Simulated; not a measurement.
Crystal: SnS.

```
Sn S
1.0
     3.66318    0.00000    0.00000
     0.00000    3.66318    0.00000
     0.00000    0.00000    3.66318
Sn S
1 1
Cartesian
  0.0000 0.0000 0.0000
  1.8316 1.8316 1.8316
```

The cell was built by a generator and needn't be a form met in nature.

| Quantity | Value |
| --- | --- |
| Program | unnamed code |
| Task | relaxation of cell and atoms |
| Functional | RPBE |
| Potentials or basis | built-in PAW |
| Cutoff | 420 eV (not typed: the program's choice for these potentials) |
| k mesh | 7 × 7 × 7 |
| Occupations | fermi-dirac, width 0.05 eV |
| Spin | no spin polarisation |

At the start: volume 24.58 Å³/atom.

Question: Where does the relaxation end?

Answer: It ends after 4 steps and the volume is 23.16 Å³/atom (-5.8 %); space group Pm-3m (No. 221, to 0.05 Å).

Step by step:
```csv
step,energy change (eV),largest force (eV/Å),volume (Å³)
1,0.0000,0.0000,49.16
2,-0.0279,0.0000,45.96
3,-0.0282,0.0000,46.31
4,-0.0278,0.0000,46.31
```

Final structure:
```xyz
2
Lattice="3.5911 0.0000 0.0000 0.0000 3.5911 0.0000 0.0000 0.0000 3.5911" Properties=species:S:1:pos:R:3 pbc="T T T"
Sn    0.0000    0.0000    0.0000
S     1.7955    1.7955    1.7955
```

Caveat: the plane-wave basis is chosen anew once the cell has moved, so the energies of steps on either side of that aren't comparable; the PAW data sets come from PBE, with cores solved anew for the run's functional, which leaves a small shift of forces and pressure.

Time and hardware: the RPBE cell relaxation behind this (2 atoms in its input) took 2.1 s on 2 threads of Arm Neoverse V2, with a peak memory of 0.3 GiB. Launch command: `dft run input.yaml --threads 2 --pin off --max-ram 5632MiB --backend cpu --events-out ev --progress --plain --runs-dir out`. The host was shared, and the program was a development build.
